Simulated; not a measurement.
Cu Kα1 powder pattern (kinematic, no thermal factors).
2θ (°) (relative intensity): 19.86 (22), 21.83 (36), 24.71 (28), 33.99 (100), 36.43 (69), 39.68 (4), 41.83 (51), 42.87 (9), 44.52 (1), 50.67 (42), 52.34 (10), 54.95 (2), 55.48 (47), 57.49 (6), 58.82 (2), 59.21 (11), 64.00 (37), 65.44 (4), 65.55 (37), 67.74 (2), 69.25 (5), 71.55 (4), 74.10 (12), 74.38 (3), 77.28 (6), 77.38 (9), 79.87 (2), 80.85 (5), 81.56 (2), 82.23 (3), 82.71 (2), 83.04 (6), 85.49 (6), 87.27 (12)

The pattern is computed from a structure relaxed with the program, DFT PBE, scalar-relativistic, plane waves, PAW. No spin polarisation. Its elements are Al, Ga, O.

Task: Give the structure.

Result: AlGaO$_{3}$.
Space group R-3:H (No. 148). a = 4.929 Å, b = 4.929 Å, c = 13.400 Å, α = 90.00°, β = 90.00°, γ = 120.00°
```tsv
atom	site	symmetry	x	y	z
Al	6c	3.	0.3333	0.6667	0.3178
Ga	6c	3.	0.6667	0.3333	0.1927
O	18f	1	0.9769	0.3442	0.0803
```

A pattern alone doesn't exclude other cells with like lines; this is the one computed.

The cell was found from a structure generator's guess, not taken from experiment.

Wall time of the runs with 10 atoms in the input, where recorded: PBE cell relaxation, 32 s; PBE single point, 3.2 min. They ran on one thread of Intel Xeon Platinum 8259CL (Skylake/Cascade Lake). The times give a sense of scale, and aren't a controlled comparison. The hosts were shared, so the times are rough. The program was a development build.
